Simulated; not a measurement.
The system is EuS.

```
Eu S
1.0
     0.00000    3.29967    3.29967
     3.29967    0.00000    3.29967
     3.29967    3.29967    0.00000
Eu S
1 1
Direct
  0.00000 0.00000 0.00000
  0.25000 0.25000 0.25000
```

Measurements of this composition are mostly on another form, of space group No. 225.

* Program: an electronic-structure code
* Task: relaxation of cell and atoms
* Functional: PBE
* Potentials or basis: built-in PAW
* Cutoff: 420 eV (not typed: the program's choice for these potentials)
* k mesh: 5 × 5 × 5
* Occupations: fermi-dirac, width 0.05 eV
* Spin: collinear spin, ferromagnetic start
* Starting moments: [7.0, 0.0] μB

At the start: volume 35.93 Å³/atom.

**Question.** Where does the relaxation end?

**Answer.** It ends after 4 steps and the volume is 34.43 Å³/atom (-4.2 %); space group F-43m (No. 216, to 0.05 Å); moment 7.00 μB per cell.

The path:
```csv
step,energy change (eV),largest force (eV/Å),volume (Å³)
1,0.0000,0.0000,71.85
2,-0.0138,0.0000,68.47
3,-0.0139,0.0000,68.86
4,-0.0130,0.0000,68.86
```

Final structure:
```cif
data_structure
_symmetry_space_group_name_H-M 'P 1'
_symmetry_Int_Tables_number 1
_cell_length_a 4.6007
_cell_length_b 4.6007
_cell_length_c 4.6007
_cell_angle_alpha 60.000
_cell_angle_beta 60.000
_cell_angle_gamma 60.000
_cell_volume 68.86
loop_
_atom_site_label
_atom_site_type_symbol
_atom_site_fract_x
_atom_site_fract_y
_atom_site_fract_z
_atom_site_occupancy
Eu1 Eu 0.00000 0.00000 0.00000 1
S1 S 0.25000 0.25000 0.25000 1
```

Caveat: the plane-wave basis is chosen anew once the cell has moved, so the energies of steps on either side of that aren't comparable; a cell with one magnetic atom can't hold antiferromagnetic order, which such compounds often take; without U or exact exchange the f levels are misplaced, which can shift volumes.

The PBE cell relaxation behind this (2 atoms in its input) needed 21 s on 2 threads of Intel Xeon Platinum 8259CL (Skylake/Cascade Lake), with a peak memory of 0.42 GiB. Command: `dft run input.yaml --threads 2 --pin off --max-ram 5632MiB --backend cpu --events-out ev --progress --plain --runs-dir out`. The host was shared, and the program was a development build.
